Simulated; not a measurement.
## BeCd₂S₃: a bulk modulus from differences

It was reached by relaxing an invented guess, and it needn't be the stable form of this composition.

Theory: DFT PBE, scalar-relativistic, plane waves, PAW. Settings of the last relaxation (12-atom cell): 420 eV, 6×6×4 k points, Gaussian smearing of 0.02 eV, no spin polarisation.

```
Be Cd S
1.0
     5.90631   -3.41622    0.00000
     5.90631    3.41622    0.00000
     0.00000    0.00000    6.35261
Be Cd S
2 4 6
Cartesian
  5.9063 2.3721 3.1860
  5.9063 -2.3721 0.0097
  7.7845 -1.1862 3.2048
  4.0281 1.1862 0.0285
  4.0281 -1.1862 3.2048
  7.7845 1.1862 0.0285
  7.6299 1.2952 2.5820
  4.1828 1.2952 2.5820
  5.9063 -2.5834 2.1733
  7.6299 -1.2952 5.7583
  4.1828 -1.2952 5.7583
  5.9063 2.5834 5.3496
```

The cell was set to several volumes, with shape and atoms relaxed at each where symmetry leaves them free. Pressure is positive in compression, and energies count from the lowest row.

```
row  V (Å³/atom)  P (GPa)  ΔE (meV/atom)  gap on mesh (eV)
  1       18.799    10.76           77.1              2.34
  2       19.440     7.41           41.0              2.25
  3       20.081        ?              ?                 ?
  4       20.722     2.09            4.1              2.06
  5       21.363     0.01            0.0              1.97
  6       22.004    -1.77            3.6              1.88
  7       22.645    -3.29           13.8              1.79
  8       23.499    -4.96           36.0              1.68
```

Question: Find B = −V·ΔP/ΔV from rows 4 and 6 and from rows 1 and 2, and from the two its slope B′ and its value B0 at zero pressure.

Answer: Rows 4 and 6 give −(20.722 + 22.004)/2 × (-1.77 − (2.09))/(22.004 − 20.722) = 64.3 GPa at a mean pressure of 0.16 GPa. Rows 1 and 2 give −(18.799 + 19.440)/2 × (7.41 − (10.76))/(19.440 − 18.799) = 99.9 GPa at a mean pressure of 9.09 GPa. So B′ = (99.9 − 64.3)/(9.09 − (0.16)) = 3.99 and B0 = 64.3 − 3.99 × (0.16) = 63.7 GPa. A third-order Birch–Murnaghan fit to all the energies gives B0 = 64.0 GPa and B′ = 4.3.

Question: Estimate the pressure and energy of row 3.

Answer: From row 5, V0 = 21.363 × (1 + (0.01)/63.7) = 21.366 Å³/atom. Murnaghan's form P = (B0/B′)·[(V0/V)^B′ − 1] gives (63.7/3.99) × [(21.366/20.081)^3.99 − 1] = 4.48 GPa; the computed pressure is 4.54 GPa, so the estimate is off by -0.06 GPa. The work of compression from row 4, with the mean of the two pressures, gives ΔE = 4.1 + (4.48 + 2.09)/2 × (20.722 − 20.081)/160.2 × 1000 = 17.2 meV/atom (1 eV/Å³ = 160.2 GPa); the computed value is 17.2 meV/atom.

Question: Fit the gap against pressure through the other rows and estimate it at the computed pressure of row 3.

Answer: Over the 7 rows the mean pressure is 1.4643 GPa and the mean gap is 1.996 eV. The sums of products of deviations are S_xx = 198.6 and S_xy = 8.17, so the slope is 8.17/198.6 = 0.04114 (r = 0.99, rms misfit 0.03 eV). At 4.54 GPa the line gives 1.996 + (0.04114) × (4.54 − 1.4643) = 2.12 eV. The computed value is 2.15 eV, so the line is off by -0.03 eV, no more than the largest miss among the fitted rows (0.05 eV).

Kohn–Sham gaps at this level usually fall short of measured ones. All volumes keep the k mesh of the relaxed cell. A later test with randomly moved atoms came back to the same energy, though modes that don't fit the test's cell weren't probed.

Wall-clock times with 12 atoms in the input, where recorded: PBE cell relaxation (2 runs), 29 s to 4.8 min each; PBE fixed-volume relaxation (7 runs), 2.7 to 4.2 min each. They ran on one thread of Intel Xeon at 2.7 GHz. Launch command: `dft run input.yaml --threads 1 --pin off --max-ram 2560MiB --backend cpu --events-out ev --progress --plain --runs-dir out`. The times give a sense of scale, and aren't a controlled comparison. The hosts were shared with other jobs. The program was a development build.
